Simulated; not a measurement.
Computed with an electronic-structure code, DFT PBE, scalar-relativistic, plane waves, PAW. Several structures of AlSi2N from a search were relaxed, and the powder pattern of one of them was computed from 10° to 70° in 2θ (λ = 1.5406 Å).

Cu Kα1 powder pattern (kinematic, no thermal factors).
2θ (°) (relative intensity): 17.40 (26), 22.80 (4), 28.82 (80), 30.75 (4), 35.22 (8), 35.55 (100), 38.63 (3), 42.37 (46), 42.65 (35), 46.57 (37), 47.44 (7), 50.08 (2), 53.26 (40), 53.97 (7), 56.85 (2), 59.34 (5), 59.71 (3), 59.93 (40), 63.41 (4), 64.06 (13), 68.32 (21), 68.67 (4)

Problem. Which structure gives it?
A.

```
Al Si N
1.0
     3.49505    0.00000    0.00000
     0.00000    7.07232    0.00000
     0.00000    0.00000    4.84645
Al Si N
2 4 2
Direct
  0.50000 0.09657 0.55453
  0.00000 0.90343 0.05453
  0.50000 0.66889 0.43718
  0.00000 0.63177 0.73948
  0.00000 0.33111 0.93718
  0.50000 0.36823 0.23948
  0.50000 0.90105 0.26881
  0.00000 0.09895 0.76881
```

B.

```
Al Si N
1.0
     3.49766    0.00000    0.00000
    -1.74883    3.02906    0.00000
     0.00000    0.00000   11.57801
Al Si N
2 4 2
Direct
  0.33333 0.66667 0.99694
  0.66667 0.33333 0.20492
  0.66667 0.33333 0.79636
  0.33333 0.66667 0.71051
  0.33333 0.66667 0.50759
  0.66667 0.33333 0.42050
  0.66667 0.33333 0.95414
  0.33333 0.66667 0.15904
```

C.

```
Al Si N
1.0
     2.90487    0.00000    0.00000
     0.00000    3.89734    0.00000
     0.00000    0.00000    5.09244
Al Si N
1 2 1
Direct
  0.00000 0.00000 0.88724
  0.50000 0.50000 0.55183
  0.50000 0.00000 0.30089
  0.00000 0.50000 0.76004
```

Solution. C. Its strongest line, at 2θ = 35.55°, has d = λ/(2 sin θ) = 2.523 Å and is the (1 0 1) reflection of the conventional Pmm2 cell with a = 2.905 Å, b = 3.897 Å, c = 5.092 Å. The others have their strongest lines at 29.5° (P3m1); 31.5° (Pmn2_1). In energy it lies 148 meV/atom above the lowest of those shown.

These are computed cells and needn't be stable.

Cost: 3 of the runs behind this (PBE cell relaxation; inputs of 4 to 8 atoms) needed 3 to 5.6 min of wall time each, on one thread of Intel Xeon at 2.5 GHz (Skylake/Cascade Lake). Launch command: `dft run input.yaml --threads 1 --pin off --max-ram 2560MiB --backend cpu --events-out ev --progress --plain --runs-dir out`. The hosts were shared, so the times are rough. The program was a development build.
